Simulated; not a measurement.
Theory: DFT PBE, scalar-relativistic, plane waves, PAW. Settings: cutoff 420 eV, Γ-centred meshes spaced at most about 0.3 Å⁻¹, and about 0.25 Å⁻¹ or finer for metals (2π included), Gaussian smearing. No spin polarisation.

Each guess is relaxed in cell and atoms at zero pressure, on a coarse mesh first where it starts far from rest and then on a converged one. The steps can't lower the symmetry of the start, but it can rise. Energies are static (0 K, no zero-point motion).

Two unrelaxed guesses for TeO₅:

A.

```yaml
crystal:
  lattice:
    - [4.15179, 0.00000, 0.00000]
    - [-2.07590, 3.59556, 0.00000]
    - [0.00000, 0.00000, 6.17350]
  atoms:
    - { symbol: Te, position: [0.00000, 0.00000, 0.50000] }
    - { symbol: O, position: [0.33333, 0.66667, 0.00000] }
    - { symbol: O, position: [0.66667, 0.33333, 0.00000] }
    - { symbol: O, position: [0.50000, 0.00000, 0.50000] }
    - { symbol: O, position: [0.00000, 0.50000, 0.50000] }
    - { symbol: O, position: [0.50000, 0.50000, 0.50000] }
```

B.

```yaml
crystal:
  lattice:
    - [4.97238, 0.00000, 0.00000]
    - [-2.48619, 4.30621, 0.00000]
    - [0.00000, 0.00000, 4.07260]
  atoms:
    - { symbol: Te, position: [0.00000, 0.00000, 0.00000] }
    - { symbol: O, position: [0.50000, 0.00000, 0.50000] }
    - { symbol: O, position: [0.50000, 0.50000, 0.50000] }
    - { symbol: O, position: [0.00000, 0.50000, 0.50000] }
    - { symbol: O, position: [0.33333, 0.66667, 0.00000] }
    - { symbol: O, position: [0.66667, 0.33333, 0.00000] }
```

Question: Where do they end, and which end is lower?

Answer: B ends lower, by 0.47 eV/atom. A: P6/mmm at 15.4 Å³/atom → P6/mmm at 16.2 Å³/atom; B: P6/mmm at 14.5 Å³/atom → P6/mmm at 12.4 Å³/atom. Counting O atoms around Te (those within 1.25 times the shortest such distance or 1.15 times the sum of covalent radii, 1.27 where that leaves under three), the end of A and the end of B both have Te 6. End of A. Conventional cell: a = 4.267 Å, c = 6.161 Å. Te is surrounded by 6 O at 2.13 Å; O on a site of symmetry -6m2 is surrounded by 3 O at 2.46 Å (long against the sum of covalent radii); O on a site of symmetry mmm has 4 O at 2.13 Å and 2 Te at 2.13 Å. End of B. Conventional cell: a = 3.797 Å, c = 5.955 Å. Te has 6 O at 2.19 Å; O on a site of symmetry mmm has 4 O at 1.90 Å (long against the sum of covalent radii); O on a site of symmetry -6m2 is surrounded by 3 Te at 2.19 Å and 3 O at 2.19 Å.

Ends held by symmetry can be saddle points. Neither end is the lowest form computed: that has space group P-31m (No. 162) and lies 1.38 eV/atom below the better end. Even the lowest of the cells shown lies +0.96 eV/atom against the elements. No dispersion correction is applied, so the spacing and binding between layers, chains or molecules are poorly described (P6/mmm at 12.4 Å³/atom, P6/mmm at 16.2 Å³/atom), and this can change margins and order among such cells. These runs have no spin–orbit coupling, which can matter for Te. O stands nearly free of neighbours here, and without spin polarisation the energy of such atoms comes out too high. Some types were kept out of the candidates beforehand, so the set may lack a known form.
